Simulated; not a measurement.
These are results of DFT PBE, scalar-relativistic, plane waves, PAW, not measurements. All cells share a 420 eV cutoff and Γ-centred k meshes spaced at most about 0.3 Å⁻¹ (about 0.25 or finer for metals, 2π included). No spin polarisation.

Temperature and zero-point effects are left out.

Two relaxed structures of Hg₃IrN₂:

A.

```yaml
crystal:
  lattice:
    - [3.27894, -6.67318, 0.00000]
    - [3.27894, 6.67318, 0.00000]
    - [0.00000, 0.00000, 3.06336]
  atoms:
    - { symbol: Hg, position: [0.24012, 0.75988, 0.00000] }
    - { symbol: Hg, position: [0.75988, 0.24012, 0.00000] }
    - { symbol: Hg, position: [0.50000, 0.50000, 0.00000] }
    - { symbol: Ir, position: [0.00000, 0.00000, 0.50000] }
    - { symbol: N, position: [0.18436, 0.18436, 0.00000] }
    - { symbol: N, position: [0.81564, 0.81564, 0.00000] }
```

B.

```yaml
crystal:
  lattice:
    - [5.32294, 0.00000, 0.00000]
    - [-2.66147, 4.60980, 0.00000]
    - [0.00000, 0.00000, 5.50842]
  atoms:
    - { symbol: Hg, position: [0.00000, 0.00000, 0.00000] }
    - { symbol: Hg, position: [0.33333, 0.66667, 0.50000] }
    - { symbol: Hg, position: [0.33333, 0.66667, 0.00000] }
    - { symbol: Ir, position: [0.00000, 0.00000, 0.50000] }
    - { symbol: N, position: [0.66667, 0.33333, 0.60113] }
    - { symbol: N, position: [0.66667, 0.33333, 0.39887] }
```

Task: Which would you expect to be lower, and how large is the difference?

Result: A is lower, by 152 meV/atom. A has space group Cmmm (No. 65), 22.3 Å³/atom and no gap on its mesh; B has space group P-6m2 (No. 187), 22.5 Å³/atom and no gap. Counting N atoms around Hg and Ir (those within 1.25 times the shortest such distance or 1.15 times the sum of covalent radii; a plus sign parts nearer from farther groups; the shortest distance is added where it is long for a bond; a slash parts the counts of unlike sites), A has Hg 2/2+2 from 3.4 Å, Ir 4 and B has Hg 6 from 3.1 Å/6+6 from 3.8 Å, Ir 6 from 3.1 Å. B holds N–N pairs as short as in free N₂ molecules (shortest 1.11 Å); in A the shortest N–N distance is 2.42 Å. Even the lower one lies +0.60 eV/atom against the reference forms of the elements (uncorrected), so neither is stable at this level. In A, around Hg on a site of symmetry m2m lie 2 Hg at 3.06 Å, 3 Hg at 3.29–3.47 Å, 2 N at 3.43 Å and 2 Ir at 3.55 Å; Ir has 4 N at 1.95 Å, 2 Ir at 3.06 Å and 8 Hg at 3.55–3.62 Å; N is surrounded by 2 Ir at 1.95 Å, 1 Hg at 2.07 Å, 1 N at 2.42 Å, 2 N at 3.06 Å and 2 Hg at 3.43 Å; 1 more site not described. In B, Hg on its first site has 2 Ir at 2.75 Å and 3 Hg at 3.07 Å; around Ir lie 2 Hg at 2.75 Å, 3 Hg at 3.07 Å and 6 N at 3.12 Å; N is surrounded by 1 N at 1.11 Å, 3 Ir at 3.12 Å and 3 Hg at 3.12 Å; 2 more sites not described. Both come from invented guesses. The lowest form computed isn't among them: it has space group P4/mmm (No. 123), 24.6 Å³/atom and lies 0.50 eV/atom below the best shown.

No dispersion correction is applied, so the spacing and binding between layers, chains or molecules are poorly described (Cmmm), and this can change margins and order among such cells. Spin–orbit coupling, which can matter for Hg and Ir, is left out. A magnetic state wasn't ruled out in cells without spin, among them Cmmm, P-6m2. Cells relaxed within their symmetry can be saddle points. Some types were kept out of the candidates beforehand, so the set may lack a known form.
